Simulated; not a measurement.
Ca started on a Mg site next to Ca started on a Mg site in rocksalt MgO, 64 atoms, charge 0

All numbers come from an electronic-structure code (PAW, plane waves, no spin–orbit coupling) at the single k point (¼, ¼, ¼) without its symmetry partners. The atoms were relaxed with PBEsol in a fixed cell; other functionals are single points on those atoms unless said otherwise. The valence top and gap of the host come from its small cell on a dense mesh, with the band extrema sought between the mesh points, lined up by the mean potential, PBEsol gap 4.62 eV, HSE06 gap 6.46 eV.

Cell: a = 8.429 Å, b = 8.429 Å, c = 8.429 Å, α = 90.00°, β = 90.00°, γ = 90.00°.

Nearest atoms after relaxation, from the placed atom (for vacancies from the middle of the vacant sites): O at 2.19 Å, O at 2.19 Å, O at 2.21 Å, O at 2.21 Å, O at 2.23 Å, O at 2.23 Å, Mg at 2.99 Å, Mg at 3.01 Å.

Chemical potentials μ are those of reference phases of the elements at zero temperature by the same functional (the usual solids, diamond for C, grey Sn, and the molecules H2, N2, O2, F2, Cl2, Br2 and S8).

| functional | E(defect) − E(host) − Σ nμ + q·E_VBM (eV) | monopole (eV) | alignment (eV) | formation energy at E_F = VBM (eV) | moment (μB) | wall time, shared host |
| --- | --- | --- | --- | --- | --- | --- |
| PBEsol | 0.77 | 0.00 | 0.00 | 0.77 | 0 (no spin) | 28 s on 7 threads of Neoverse-V2 (relaxation) |

Task: Estimate the formation energy and moment that HSE06 gives on these atoms.

Result: 1.24 eV at E_F = VBM, moment 0 (no spin).

HSE06 one-electron levels near the gap (the ten most localised at most), from the host's valence top:

```
level (eV)  spin  filling  atoms sharing it  element of the atom with most weight
     -0.03  both     2.00              36.1                                spread
     -0.02  both     2.00              35.6                                spread
```

All elements are taken at their own reference at once; growth conditions shift these energies, within the limits that competing phases set.

One k point and a cell of this size can leave errors of several tenths of an eV in such numbers.
